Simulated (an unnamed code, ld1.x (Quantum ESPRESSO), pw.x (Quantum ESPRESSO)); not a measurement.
# Equation-of-state test of one PAW potential (Tl (Z = 81))

thallium (Tl), PAW, made with ld1.x (Quantum ESPRESSO) 7.5 (PBE, scalar-relativistic). Core [Xe] 4f14 5d10, reference 6s2 6p1. Waves: 6s (bound): rcut 1.80, rcutus 2.20 bohr; 6s channel at 2.2 Ry: rcut 1.80, rcutus 2.20 bohr; 6p (bound): rcut 2.00, rcutus 2.75 bohr; 6p channel at 0.4 Ry: rcut 2.00, rcutus 2.75 bohr. Local part: all-electron potential smoothed inside 2.15 bohr (lloc = -1). Core correction: a·sin(br)/r model core, default radius (core density twice the valence density). Augmentation charge: PSQ, inside the norm-conserving radii.

Atomic tests: cutoffs needed: 6 Ry and 10 Ry (the cutoffs (Ry, on a coarse ladder) from which the occupation-weighted sum of valence levels, in a spherical-Bessel basis at the reference potential, stays within 10 and 1 mRy of its value at 400 Ry); ghost test: no extra level below or beside the all-electron valence levels (s, p, d, f tested) (spherical-Bessel basis up to 400 Ry, 20 bohr box); largest excitation error: -426 meV (all-electron minus pseudo) for 6s1 6p0, out of 7 test configurations.

Crystal test: sc Tl in pw.x 7.5, no spin, 10³ k-points, Fermi–Dirac smearing 0.01 Ry, cutoffs 40/320 Ry. The reference is all-electron LAPW (unnamed code) with the same functional, mesh and smearing; V0 and B0 come from Birch–Murnaghan fits to the pressures at five volumes. Errors are pseudo minus all-electron; Δ is the rms difference of the E(V) curves that follow from these fits, minima aligned, over ±6 % about the mean V0. Mesh and smearing are coarse, so the numbers serve the comparison and aren't converged zero-temperature values; the lattice is a test structure that the element need not adopt.

All-electron: a0 = 3.252 Å (V0 = 34.39 Å³/atom), B0 = 21.3 GPa.

How far does the potential miss the all-electron equation of state?

mean pressure error (GPa): -11.63. The pressure does not cross zero within the volumes sampled, so no fit is given. This is a poor potential for the solid. The pseudo pressure rises with volume over the whole range, a mechanical instability.

```csv
V (Å³/atom),P all-electron (GPa),P pseudo (GPa)
32.742,1.19,-12.67
33.603,0.52,-12.08
34.465,-0.05,-11.55
35.327,-0.53,-11.06
36.188,-0.95,-10.61
```

At the middle volume, how do free energy and pressure move when the wave cutoff is lowered (ecutrho held at 320 Ry)?

```
cutoff (Ry)  shift of F (meV/atom)  shift of P (GPa)
         18                   +6.4             -0.06
         24                   +1.7             -0.01
         32                   +0.1             -0.00
```

The run at the middle volume (56 k-points, 5 iterations) took about 3.8 s on one core of a shared host (Neoverse-V1, 64 threads, 503 GiB, load 18).
